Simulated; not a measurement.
Theory: DFT PBE, scalar-relativistic, plane waves, PAW, and for the lanthanide a 4f-in-core norm-conserving potential. All cells share a 630 eV cutoff and Γ-centred k meshes spaced at most about 0.3 Å⁻¹ (about 0.25 or finer for metals, 2π included). No spin polarisation.

All energies are static (0 K, no zero-point motion).

**Question.** Order these relaxed structures of DyGe3P by energy, lowest first, with the energy over the lowest of them.
A.

```
Dy Ge P
1.0
     3.79601    0.00000    0.00000
     0.00000    3.79601    0.00000
     0.00000    0.00000    7.50214
Dy Ge P
1 3 1
Cartesian
  0.0000 0.0000 0.0000
  1.8980 1.8980 6.1404
  1.8980 1.8980 1.3618
  0.0000 0.0000 3.7511
  1.8980 1.8980 3.7511
```

B.

```
Dy Ge P
1.0
     4.82171    0.00000    0.00000
     0.00000    4.82171    0.00000
     0.00000    0.00000    4.82171
Dy Ge P
1 3 1
Direct
  0.00000 0.00000 0.00000
  0.00000 0.50000 0.50000
  0.50000 0.00000 0.50000
  0.50000 0.50000 0.00000
  0.50000 0.50000 0.50000
```

C.

```
Dy Ge P
1.0
     3.99301    0.00000    0.00000
     0.00000    3.99301    0.00000
     0.00000    0.00000    6.99410
Dy Ge P
1 3 1
Direct
  0.00000 0.00000 0.79518
  0.50000 0.50000 0.22420
  0.00000 0.50000 0.46455
  0.50000 0.00000 0.46455
  0.50000 0.50000 0.89342
```

**Answer.** C (0 meV/atom), A (338 meV/atom), B (581 meV/atom). Forms: C P4mm; A P4/mmm; B antiperovskite type, Pm-3m. Counting Dy or Ge atoms around P (for each partner element, those within 1.25 times its shortest distance or 1.15 times the sum of covalent radii, where it is the nearest in units of that sum or under 1.3): C has P 5; A has P 6; B has P 6. C holds Ge–Ge nets (shortest 2.61 Å) (bonds between like non-metal atoms; other contacts aren't counted). All come from invented guesses.

Cells relaxed within their symmetry can be saddle points. Some structure types and database cells were kept out of the candidates from the start, so a known form may be missing.

The lanthanide is trivalent by construction, without f bands, f moments or other valences.
